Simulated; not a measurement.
## LuGe₂ in the AlB2-type structure

Level of theory: DFT, PBE, scalar-relativistic, no spin polarisation; plane waves to 420 eV with PAW datasets, 10×10×8 k-mesh, Gaussian smearing of 0.05 eV; PAW files: the program's generated set soft_2.

```
CELL_PARAMETERS angstrom
4.40105 0.00000 0.00000
-2.20052 3.81142 0.00000
0.00000 0.00000 3.75873
ATOMIC_POSITIONS crystal
Lu 0.00000 0.00000 0.00000
Ge 0.33333 0.66667 0.50000
Ge 0.66667 0.33333 0.50000
```

The structure was built from a prototype; whether the compound forms in it isn't claimed.

Cell and atoms are those of this level's equilibrium.

Path: Γ–M–K–Γ–A–L–H–A | L–M | H–K, with Γ = (0.000, 0.000, 0.000), M = (0.500, 0.000, 0.000), K = (0.333, 0.333, 0.000), A = (0.000, 0.000, 0.500), L = (0.500, 0.000, 0.500), H = (0.333, 0.333, 0.500) in reciprocal vectors of the calculation's cell.

Problem. Is it a metal or an insulator, and if it has a gap, where are the band edges on this path?

Solution. A metal: bands cross the Fermi level.

Levels between -6 and 6 eV from the Fermi level at the path's named points:
| point | below E_F (eV) | above E_F (eV) |
| --- | --- | --- |
| Γ | -5.66 -5.59 -5.59 -5.58 -5.58 -5.58 -5.58 -3.65 -3.29 -3.29 -0.88 -0.54 | 1.12 1.12 2.35 2.96 2.96 4.48 4.48 5.46 |
| M | -5.63 -5.60 -5.60 -5.59 -5.58 -5.58 -5.56 -3.74 -3.04 -0.97 | 1.89 2.17 2.19 2.54 3.36 4.38 |
| K | -5.59 -5.59 -5.59 -5.59 -5.59 -5.57 -5.56 -0.14 -0.14 | 0.96 0.96 1.12 4.61 4.82 4.82 5.86 5.86 |
| A | -5.63 -5.63 -5.62 -5.59 -5.58 -5.56 -5.56 -2.78 -1.91 -1.91 -0.92 -0.92 | 0.98 0.98 1.77 4.62 5.42 |
| L | -5.60 -5.60 -5.59 -5.59 -5.57 -5.57 -5.55 -4.11 -3.40 -3.25 -0.72 | 2.16 3.22 3.94 4.17 4.49 4.90 |
| H | -5.60 -5.59 -5.59 -5.58 -5.58 -5.57 -5.57 -4.48 -3.04 -3.04 | 0.43 1.58 1.58 3.93 3.93 4.93 5.25 |

The calculation's cell holds 53 valence electrons, an odd number. Without magnetic order each band takes two, so one stays part-filled and the crystal must be a metal. (Only strong correlation, outside this picture, could make a Mott insulator of it.)

Scalar-relativistic only: spin–orbit splittings of the heavy atoms' levels are missing. Spin polarisation wasn't tried.

Run time: the PBE single point behind this (3 atoms in its input) took 26 s (wall time) on 2 threads of Arm Neoverse V2, with a peak memory of 0.54 GiB. Launch command: `dft run input.yaml --threads 2 --pin off --max-ram 2662MiB --backend cpu --events-out ev --progress --plain --runs-dir out`. The host was shared, and the program was a development build.
